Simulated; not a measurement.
Be started on a Sr site in cubic perovskite SrTiO3, 40 atoms, charge 0

All numbers come from an electronic-structure code (PAW, plane waves, no spin–orbit coupling) at the single k point (¼, ¼, ¼) without its symmetry partners. The atoms were relaxed with PBEsol in a fixed cell; other functionals are single points on those atoms unless said otherwise. The valence top and gap of the host come from its small cell on a dense mesh, with the band extrema sought between the mesh points, lined up by the mean potential, PBEsol gap 1.85 eV, HSE06 gap 3.37 eV.

Cell: a = 7.783 Å, b = 7.783 Å, c = 7.783 Å, α = 90.00°, β = 90.00°, γ = 90.00°.

Nearest atoms after relaxation, from the placed atom (for vacancies from the middle of the vacant sites): O at 1.55 Å, O at 1.56 Å, O at 1.58 Å, Ti at 2.58 Å, Ti at 2.60 Å, Sr at 2.86 Å, O at 2.96 Å, O at 2.99 Å.

Chemical potentials μ are those of reference phases of the elements at zero temperature by the same functional (the usual solids, diamond for C, grey Sn, and the molecules H2, N2, O2, F2, Cl2, Br2 and S8).

```
functional  E(defect) − E(host) − Σ nμ + q·E_VBM (eV)  monopole (eV)  alignment (eV)  formation energy at E_F = VBM (eV)  moment (μB)                         wall time, shared host
    PBEsol                                       2.85           0.00            0.00                                2.85  0 (no spin)  52 s on 7 threads of Neoverse-V2 (relaxation)
```

(1) Estimate the formation energy and moment that HSE06 gives on these atoms.

All elements are taken at their own reference at once; growth conditions shift these energies, within the limits that competing phases set.

The ideal cubic host may itself distort, and that gain is in these energies.

One k point and a cell of this size can leave errors of several tenths of an eV in such numbers.

## Answers

(1) 2.77 eV at E_F = VBM, moment 0 (no spin).
